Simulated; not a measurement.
# Two states of TiFeO$_{2}$

```yaml
crystal:
  lattice:
    - [0.74319, 0.19497, -5.01415]
    - [0.74319, -2.83285, 0.00000]
    - [5.02749, 1.31894, 2.50707]
  atoms:
    - { symbol: Ti, position: [0.00000, 0.50000, 0.50000] }
    - { symbol: Ti, position: [0.50000, 0.00000, 0.50000] }
    - { symbol: O, position: [0.11000, 0.00000, 0.33000] }
    - { symbol: O, position: [0.61000, 0.50000, 0.33000] }
    - { symbol: O, position: [0.39000, 0.50000, 0.67000] }
    - { symbol: O, position: [0.89000, 0.00000, 0.67000] }
    - { symbol: Fe, position: [0.00000, 0.00000, 0.00000] }
    - { symbol: Fe, position: [0.50000, 0.50000, 0.00000] }
```

The numbers come from plane-wave PAW DFT: PBE, with U_eff = 6.85 eV on Fe d, U_eff = 1.15 eV on Ti d, U_eff = 6.13 eV on O p (all-electron-ortho-atomic projectors), 420 eV, 4×6×3 (shifted by 0.5, 0.5, 0 steps) k points, fermi-dirac occupations (width 0.1 eV). Nothing was relaxed.

State A: Ti1 up, Ti2 up, Fe7 up, Fe8 down (collinear spin). State B: Ti1 down, Ti2 down, Fe7 up, Fe8 up (collinear spin).

Question: Which state is lower, and how do they differ?

Answer: They are level within 1 meV an atom.

```
state  free energy (meV/atom)  largest moment in a small sphere (μB)  net moment (μB/cell)  gap on mesh (eV)  pressure (GPa)  largest force (eV/Å)
    A                     0.6                                   2.81                  1.80             metal            50.7                  1.57
    B                     0.0                                   2.80                  4.48             metal            49.1                  2.09
```

Origin: a known structure type with other elements, at an estimated volume, so it need not be a known compound. Caveats: another magnetic order, which this cell may not hold, can open a gap; the k mesh is coarse if the cell is a metal; atoms or cell far from equilibrium.

Cost: of two timed runs behind this (inputs of 8 atoms), the shorter took 1.8 min of wall time and the longer 2.8 min, on one thread (processor not recorded). The program was a development build.
